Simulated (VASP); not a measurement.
# Sr2Ti3O8 in VASP: work function with PBEsol

Aim: the work function of Sr2Ti3O8 with PBEsol.

Everything below comes from runs of VASP 6.6.1. Logs are shortened: lines on timing, memory, paths and dates and some standing lists are left out, and cuts for length are marked.

## 1. Starting point

The cell holds a slab with vacuum, 13 atoms: a = 3.895 Å, b = 3.895 Å, c = 27.850 Å, α = 90.00°, β = 90.00°, γ = 90.00°.

The cell was built by a generator and needn't be a form met in nature.

## 2. Work function, PBEsol

INCAR reads:

```
PREC     = Accurate       # precision mode
ENCUT    = 520            # plane-wave cutoff, eV
EDIFF    = 1E-6           # SCF threshold, eV
ISMEAR   = 0              # smearing method
SIGMA    = 0.05           # smearing width, eV
LREAL    = F              # projectors in reciprocal space
LASPH    = T              # aspherical terms in the spheres
NELM     = 100            # most SCF steps
ALGO     = Normal         # electronic algorithm
ISIF     = 2              # what is computed and relaxed
LWAVE    = F              # write WAVECAR
LCHARG   = T              # write CHGCAR
LDIPOL   = T            
IDIPOL   = 3            
DIPOL    = 0.5 0.5 0.500
GGA      = PS             # functional
LVHAR    = T            
LVACPOTAV= T            
KPAR     = 4
```

KPOINTS reads:

```
regular mesh
0
Gamma
  9 9 1
```

POSCAR reads:

```
Sr2Ti3O8                                
1.0
    3.8947800000      0.0000000000      0.0000000000
    0.0000000000      3.8947800000      0.0000000000
    0.0000000000      0.0000000000     27.8498739800
  Ti              O               Sr            
     3     8     2
Direct
     0.5000000000000000    0.5000000000000000    0.3637400951831086
     0.5000000000000000    0.5000000000000000    0.5000000000000000
     0.5000000000000000    0.5000000000000000    0.6362599048168913
     0.0000000000000000    0.5000000000000000    0.3607167598066324
     0.5000000000000000    0.0000000000000000    0.3607167598066324
     0.5000000000000000    0.5000000000000000    0.4297509410051934
     0.0000000000000000    0.5000000000000000    0.5000000000000000
     0.5000000000000000    0.0000000000000000    0.5000000000000000
     0.5000000000000000    0.5000000000000000    0.5702490589948065
     1.0000000000000000    0.5000000000000000    0.6392832401933678
     0.5000000000000000    1.0000000000000000    0.6392832401933678
     0.0000000000000000    0.0000000000000000    0.4258224638615357
     0.0000000000000000    0.0000000000000000    0.5741775361384643
```

Potentials or basis: VASP PAW PBE potentials, release 64 (Ti_sv, O, Sr_sv).

Started as:

```console
> cat potpaw_PBE.64/Ti_sv/POTCAR potpaw_PBE.64/O/POTCAR potpaw_PBE.64/Sr_sv/POTCAR > POTCAR
> mpirun -np 4 vasp_std > vasp.out
```

OUTCAR:

```text
PREC = Accurate
   ENCUT = 520
   EDIFF = 1E-6
   ISMEAR = 0
   LREAL = F
   LASPH = T
   NELM = 100
   ISIF = 2
   GGA = PS

 ion  position               nearest neighbor table
   1  0.500  0.500  0.364-   6 1.84   5 1.95   4 1.95   5 1.95   4 1.95  12 3.25  12 3.25  12 3.25
                            12 3.25
   2  0.500  0.500  0.500-   7 1.95   8 1.95   8 1.95   7 1.95   6 1.96   9 1.96  12 3.44  12 3.44
                            13 3.44  13 3.44  12 3.44  13 3.44  12 3.44  13 3.44
   3  0.500  0.500  0.636-   9 1.84  10 1.95  11 1.95  11 1.95  10 1.95  13 3.25  13 3.25  13 3.25
                            13 3.25
   4  0.000  0.500  0.361-   1 1.95   1 1.95  12 2.66  12 2.66
   5  0.500  0.000  0.361-   1 1.95   1 1.95  12 2.66  12 2.66
   6  0.500  0.500  0.430-   1 1.84   2 1.96  12 2.76  12 2.76  12 2.76  12 2.76
   7  0.000  0.500  0.500-   2 1.95   2 1.95  13 2.84  12 2.84  13 2.84  12 2.84
   8  0.500  0.000  0.500-   2 1.95   2 1.95  13 2.84  12 2.84  12 2.84  13 2.84
   9  0.500  0.500  0.570-   3 1.84   2 1.96  13 2.76  13 2.76  13 2.76  13 2.76
  10  0.000  0.500  0.639-   3 1.95   3 1.95  13 2.66  13 2.66
  11  0.500  0.000  0.639-   3 1.95   3 1.95  13 2.66  13 2.66
  12  0.000  0.000  0.426-   4 2.66   5 2.66   4 2.66   5 2.66   6 2.76   6 2.76   6 2.76   6 2.76
                             7 2.84   8 2.84   8 2.84   7 2.84   1 3.25   1 3.25   1 3.25   1 3.25
  13  0.000  0.000  0.574-  10 2.66  11 2.66  10 2.66  11 2.66   9 2.76   9 2.76   9 2.76   9 2.76
                             8 2.84   7 2.84   8 2.84   7 2.84   3 3.25   3 3.25   3 3.25   3 3.25

  LATTYP: Found a simple tetragonal cell.
 ALAT       =     3.8947800000
 C/A-ratio  =     7.1505640832

  Lattice vectors:

 A1 = (   3.8947800000,   0.0000000000,   0.0000000000)
 A2 = (   0.0000000000,   3.8947800000,   0.0000000000)
 A3 = (   0.0000000000,   0.0000000000,  27.8498739800)

Analysis of symmetry for initial positions (statically):
=====================================================================
 Subroutine PRICEL returns:
 Original cell was already a primitive cell.

 Routine SETGRP: Setting up the symmetry group for a
 simple tetragonal supercell.

 Subroutine GETGRP returns: Found 16 space group operations
 (whereof 16 operations were pure point group operations)
 out of a pool of 16 trial point group operations.

The static configuration has the point symmetry D_4h.

Analysis of symmetry for dynamics (positions and initial velocities):
=====================================================================
 Subroutine PRICEL returns:
 Original cell was already a primitive cell.

 Routine SETGRP: Setting up the symmetry group for a
 simple tetragonal supercell.

 Subroutine GETGRP returns: Found 16 space group operations
 (whereof 16 operations were pure point group operations)
 out of a pool of 16 trial point group operations.
[... 138 lines left out ...]
   GGA     = PS    functional components
   LHFCALC =     F    Hartree Fock is set to
   AEXX    =    0.0000 exact exchange contribution
   IVDW    =     0    specifies the selected vdW correction
   LEPSILON=     F    determine dielectric tensor
   LRPA    =     F    only Hartree local field effects (RPA)
 non-spin polarized calculation
 Gauss-broadening in eV      SIGMA  =   0.05
  energy-cutoff  :      520.00
  volume of cell :      422.46
 maximum number of plane-waves:     11402
 NGX is ok and might be reduce to    30
   NGX = 15   NGY = 15   NGZ =103

 dipolmoment           0.000000      0.000000     -0.000000 electrons x Angstroem

 number of electron     104.0000031 magnetization

 dipolmoment           0.000000      0.000000      0.000000 electrons x Angstroem

 Free energy of the ion-electron system (eV)
  ---------------------------------------------------
  ext. energy  EPLUGINS =         0.00000000
  ---------------------------------------------------
  free energy    TOTEN  =      -110.04311802 eV

  energy without entropy =     -110.04311802  energy(sigma->0) =     -110.04311802

 E-fermi :  -1.3854     XC(G=0):  -4.5653

 val. band max:       -1.7861623083   @ k =   0.4444   0.4444   0.0000
 cond. band min:      -0.5926513575   @ k =   0.0000   0.0000   0.0000
 fundamental gap:      1.1935109508
 Fermi energy:        -1.3853996470

 k-point     1 :       0.0000    0.0000    0.0000
  band No.  band energies     occupation
      1     -58.8233      2.00000
      2     -58.5597      2.00000
      3     -58.5597      2.00000
      4     -35.3242      2.00000
      5     -35.1875      2.00000
      6     -35.1639      2.00000
[... 964 lines left out ...]
     61       2.2352      0.00000
     62       2.2511      0.00000

------------------------ aborting loop because EDIFF is reached ----------------------------------------

  FORCE on cell =-STRESS in cart. coord.  units (eV):
  Direction    XX          YY          ZZ          XY          YZ          ZX
  --------------------------------------------------------------------------------------
  -------------------------------------------------------------------------------------
  Total       -5.1534038     -5.1534038     -0.5412075      0.0000000      0.0000000      0.0000000
  in kB      -19.5440991    -19.5440991     -2.0525099      0.0000000      0.0000000      0.0000000
  external PRESSURE =     -13.7135694 kB  Pullay stress =       0.0000000 kB

 VOLUME and BASIS-vectors are now :
 -----------------------------------------------------------------------------
  energy-cutoff  :      520.00
  volume of cell :      422.46
      direct lattice vectors                 reciprocal lattice vectors
     3.894780000  0.000000000  0.000000000     0.256753912  0.000000000  0.000000000
     0.000000000  3.894780000  0.000000000     0.000000000  0.256753912  0.000000000
     0.000000000  0.000000000 27.849873980     0.000000000  0.000000000  0.035906805

 POSITION                                       TOTAL-FORCE (eV/Angst)
 -----------------------------------------------------------------------------------
      1.94739      1.94739     10.13012         0.000000      0.000000      0.011498
      1.94739      1.94739     13.92494        -0.000000      0.000000     -0.000000
      1.94739      1.94739     17.71976         0.000000      0.000000     -0.011498
      0.00000      1.94739     10.04592        -0.000000      0.000000      0.011320
      1.94739      0.00000     10.04592        -0.000000     -0.000000      0.011320
      1.94739      1.94739     11.96851        -0.000000      0.000000      0.004759
      0.00000      1.94739     13.92494        -0.000000      0.000000     -0.000000
      1.94739      0.00000     13.92494        -0.000000      0.000000     -0.000000
      1.94739      1.94739     15.88136        -0.000000      0.000000     -0.004759
      0.00000      1.94739     17.80396         0.000000      0.000000     -0.011320
      1.94739      0.00000     17.80396        -0.000000     -0.000000     -0.011320
      0.00000      0.00000     11.85910         0.000000      0.000000      0.013696
      0.00000      0.00000     15.99077        -0.000000      0.000000     -0.013696
 -----------------------------------------------------------------------------------
    total drift:                                0.000000      0.000000      0.000000

  FREE ENERGIE OF THE ION-ELECTRON SYSTEM (eV)
  ---------------------------------------------------
  free  energy   TOTEN  =      -110.0431180206 eV

  energy  without entropy=     -110.0431180206  energy(sigma->0) =     -110.04311802

 vacuum level on the upper side and lower side of the slab         3.540         3.540
```

OSZICAR:

```text
N       E                     dE             d eps       ncg     rms          rms(c)
DAV:   1     0.130218247424E+04    0.13022E+04   -0.52526E+04  2076   0.155E+03
DAV:   2     0.558162951302E+02   -0.12464E+04   -0.12185E+04  2372   0.455E+02
DAV:   3    -0.123515548354E+03   -0.17933E+03   -0.17832E+03  2368   0.176E+02
[... 21 lines left out ...]
DAV:  25    -0.110043109647E+03   -0.68807E-05   -0.45454E-07  1442   0.223E-03    0.640E-04
DAV:  26    -0.110043113110E+03   -0.34631E-05   -0.17855E-07  1336   0.142E-03    0.510E-04
DAV:  27    -0.110043115725E+03   -0.26157E-05   -0.99558E-08  1192   0.927E-04    0.249E-04
DAV:  28    -0.110043117262E+03   -0.15366E-05   -0.55399E-08  1130   0.741E-04    0.128E-04
DAV:  29    -0.110043118021E+03   -0.75857E-06   -0.20871E-08  1020   0.477E-04
   1 F= -.11004312E+03 E0= -.11004312E+03  d E =-.276411E-30
```

It took 2.5 min on 4 MPI ranks of AMD EPYC 9R45 (Zen 5), shared host; peak memory 0.66 GiB.

What came out:

| Property | Result |
| --- | --- |
| Free energy | -110.0431 eV |
| Largest force | 0.014 eV/Å |
| Band gap on the k mesh | 1.19 eV, indirect (least direct gap 1.87 eV) |
| Ionisation potential of the upper face | 5.33 eV |

Forces in eV/Å, atoms in the order of the input:
```
Ti   0.000  0.000  0.011
Ti   0.000  0.000  0.000
Ti   0.000  0.000 -0.011
O    0.000  0.000  0.011
O    0.000  0.000  0.011
O    0.000  0.000  0.005
O    0.000  0.000  0.000
O    0.000  0.000  0.000
O    0.000  0.000 -0.005
O    0.000  0.000 -0.011
O    0.000  0.000 -0.011
Sr   0.000  0.000  0.014
Sr   0.000  0.000 -0.014
```

Caveat: the PAW data sets were made with another functional, which shifts forces and pressure a little. A hybrid or GW would open this gap; PBEsol tends to underestimate it.
